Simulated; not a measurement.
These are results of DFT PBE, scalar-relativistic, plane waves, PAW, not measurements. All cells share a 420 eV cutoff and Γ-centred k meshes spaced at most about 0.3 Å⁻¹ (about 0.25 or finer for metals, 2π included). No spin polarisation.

All energies are static (0 K, no zero-point motion).

Question: Order these relaxed structures of Al2GaSb3 by energy, lowest first, with the energy over the lowest of them.
A.

```xyz
6
Lattice="-2.2000 2.2000 9.3299 2.2000 -2.2000 9.3299 2.2000 2.2000 -9.3299" Properties=species:S:1:pos:R:3 pbc="T T T"
Al    0.0000    0.0000   12.4363
Al    0.0000    0.0000    6.2236
Ga    0.0000    0.0000    0.0000
Sb    2.2000    0.0000    4.6650
Sb    0.0000    2.2000    7.7768
Sb    0.0000    2.2000    1.5531
```

B.

```xyz
6
Lattice="3.2726 1.8895 4.1922 -3.2726 1.8895 4.1922 0.0000 -3.7789 4.1922" Properties=species:S:1:pos:R:3 pbc="T T T"
Al    0.0000    0.0000    7.7743
Al    0.0000    0.0000    4.8023
Ga    0.0000    0.0000    0.0000
Sb   -1.6363    0.9447    2.0961
Sb    1.6363    0.9447    2.0961
Sb    0.0000   -1.8895    2.0961
```

Answer: A (0 meV/atom), B (537 meV/atom). Forms: A I-4m2; B R-3m. Counting Sb atoms around Al and Ga (those within 1.25 times the shortest such distance or 1.15 times the sum of covalent radii, 1.27 where that leaves under three; the shortest distance is added where it exceeds 1.18 times the sum of covalent radii): A has Al 4, Ga 4; B has Al 9 from 3.3 Å, Ga 6. Both come from invented guesses.

These runs have no spin–orbit coupling, which can matter for Sb. Cells relaxed within their symmetry can be saddle points. Some structure types and database cells were kept out of the candidates from the start, so a known form may be missing.
